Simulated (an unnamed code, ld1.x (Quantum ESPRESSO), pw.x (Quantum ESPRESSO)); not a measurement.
**Al: does the TM potential hold in the solid?**

- Element: aluminium
- Generator: ld1.x (Quantum ESPRESSO) 7.5
- Type: norm-conserving Troullier–Martins (Kleinman–Bylander form)
- Functional: PBEsol
- Relativity: scalar-relativistic
- Frozen core: [Ne]
- Valence charge: 3
- Reference configuration: 3s2 3p1
- Partial waves: 3s (bound): rc 2.20 bohr; 3p (bound): rc 2.20 bohr; 3d channel at 0.5 Ry: rc 2.30 bohr
- Local potential: all-electron potential smoothed inside 1.95 bohr (lloc = -1)
- Core correction: none

Crystal test: bcc Al in pw.x 7.5, no spin, 14³ k-points, Fermi–Dirac smearing 0.01 Ry, cutoffs 35/140 Ry. The lattice is a test structure that the element need not adopt, and mesh and smearing are coarse.

pw.x input:

```
&control
  calculation='scf', prefix='x', pseudo_dir='./', outdir='./tmp', tstress=.true., disk_io='none'
/
&system
  ibrav=0, nat=1, ntyp=1, ecutwfc=35, ecutrho=140, nbnd=8,
  occupations='smearing', smearing='fd', degauss=0.01
/
&electrons
  conv_thr=1e-09, mixing_beta=0.4, electron_maxstep=70
/
ATOMIC_SPECIES
Al 1.0 Al.UPF
CELL_PARAMETERS angstrom
  -1.60619344 1.60619344 1.60619344
  1.60619344 -1.60619344 1.60619344
  1.60619344 1.60619344 -1.60619344
ATOMIC_POSITIONS crystal
Al 0.0000 0.0000 0.0000
K_POINTS automatic
14 14 14 0 0 0
```

```bash
pw.x < Al.scf.in > Al.scf.out
```

Q: How does the run end?

A: It converges; the pressure is -0.07 GPa against 0.16 GPa from all-electron LAPW.  The log shows:

```
     using ibrav=0 with symmetry is DISCOURAGED, use correct ibrav instead
     lattice parameter (alat)  =       5.2572  a.u.
     unit-cell volume          =     111.8536 (a.u.)^3
     number of electrons       =         3.00
     number of Kohn-Sham states=            8
     kinetic-energy cutoff     =      35.0000  Ry
     charge density cutoff     =     140.0000  Ry
     scf convergence threshold =      1.0E-09
     Exchange-correlation= PBESOL
     number of k points=   104  Fermi-Dirac smearing, width (Ry)=  0.0100
     iteration #  1     ecut=    35.00 Ry     beta= 0.40
     total energy              =      -4.16032771 Ry
     estimated scf accuracy    <       0.00532067 Ry
     iteration #  2     ecut=    35.00 Ry     beta= 0.40
     total energy              =      -4.16011321 Ry
     estimated scf accuracy    <       0.00174097 Ry
     iteration #  3     ecut=    35.00 Ry     beta= 0.40
     total energy              =      -4.16016348 Ry
     estimated scf accuracy    <       0.00000222 Ry
     iteration #  4     ecut=    35.00 Ry     beta= 0.40
     total energy              =      -4.16016512 Ry
     estimated scf accuracy    <       0.00000090 Ry
     iteration #  5     ecut=    35.00 Ry     beta= 0.40
     total energy              =      -4.16016521 Ry
     estimated scf accuracy    <       0.00000001 Ry
     iteration #  6     ecut=    35.00 Ry     beta= 0.40
     the Fermi energy is     7.8210 ev
!    total energy              =      -4.16016522 Ry
     estimated scf accuracy    <          2.9E-10 Ry
     smearing contrib. (-TS)   =      -0.00173462 Ry
     The total energy is F=E-TS. E is the sum of the following terms:
     one-electron contribution =       2.83043129 Ry
     hartree contribution      =       0.00481542 Ry
     xc contribution           =      -1.59825159 Ry
     ewald contribution        =      -5.39542573 Ry
     convergence has been achieved in   6 iterations
          total   stress  (Ry/bohr**3)                   (kbar)     P=       -0.72
     Message from routine punch:
     Nothing written, as per user request (disk_io='none')
```

Timing: one of the runs behind this took 3 s of wall time on one thread of Arm Neoverse V1. The host was shared with other jobs, which can slow a run.
